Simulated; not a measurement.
All numbers below come from DFT PBE, scalar-relativistic, plane waves, PAW. All cells share a 420 eV cutoff and Γ-centred k meshes spaced at most about 0.3 Å⁻¹ (about 0.25 or finer for metals, 2π included). No spin polarisation in the final relaxations.

These are static total energies at zero pressure.

Two relaxed structures of ZnTe₃O:

A.

Space group P6/mmm (No. 191). a = 6.462 Å, b = 6.462 Å, c = 3.483 Å, α = 90.00°, β = 90.00°, γ = 120.00°
```json
{"atom": "Zn", "site": "1a", "symmetry": "6/mmm", "x": "0.0000", "y": "0.0000", "z": "0.0000"}
{"atom": "Te", "site": "3g", "symmetry": "mmm", "x": "0.5000", "y": "0.5000", "z": "0.5000"}
{"atom": "O", "site": "1b", "symmetry": "6/mmm", "x": "0.0000", "y": "0.0000", "z": "0.5000"}
```

B.

Space group P-6m2 (No. 187). a = 3.922 Å, b = 3.922 Å, c = 8.571 Å, α = 90.00°, β = 90.00°, γ = 120.00°
| atom | site | symmetry | x | y | z |
| --- | --- | --- | --- | --- | --- |
| Zn | 1a | -6m2 | 0.0000 | 0.0000 | 0.0000 |
| Te | 2h | 3m. | 0.3333 | 0.6667 | 0.8060 |
| Te | 1b | -6m2 | 0.0000 | 0.0000 | 0.5000 |
| O | 1f | -6m2 | 0.6667 | 0.3333 | 0.5000 |

**Question.** Which is lower in energy, and by how much?

**Answer.** A is lower, by 77 meV/atom. A has space group P6/mmm (No. 191), 25.2 Å³/atom and no gap on its mesh; B has space group P-6m2 (No. 187), 22.8 Å³/atom and no gap. Counting O or Te atoms around Zn (for each partner element, those within 1.25 times its shortest distance or 1.15 times the sum of covalent radii, where it is the nearest in units of that sum or under 1.3), A has Zn 2 and B has Zn 6. The lower one is the more open, so pressure narrows the difference. In A, around Zn lie 2 O at 1.74 Å, 2 Zn at 3.48 Å and 12 Te at 3.67 Å; Te is surrounded by 2 O at 3.23 Å, 4 Te at 3.23 Å, 2 Te at 3.48 Å and 4 Zn at 3.67 Å; around O lie 2 Zn at 1.74 Å and 6 Te at 3.23 Å. In B, around Zn lie 6 Te at 2.81 Å; Te on a site of symmetry 3m has 3 Zn at 2.81 Å; around O lie 3 Te at 2.26 Å; 1 more site not described. Both come from invented guesses.

Spin–orbit coupling, which can matter for Te, is left out. Cells relaxed within their symmetry can be saddle points.

Cost: of two of the runs behind this (PBE cell relaxation; inputs of 5 atoms), the shorter took 87 s of wall time and the longer 2.2 min, on one thread of Intel Xeon Platinum 8259CL (Skylake/Cascade Lake). Launch command: `dft run input.yaml --threads 1 --pin off --max-ram 2560MiB --backend cpu --events-out ev --progress --plain --runs-dir out`. The hosts were shared, so the times are rough. The program was a development build.
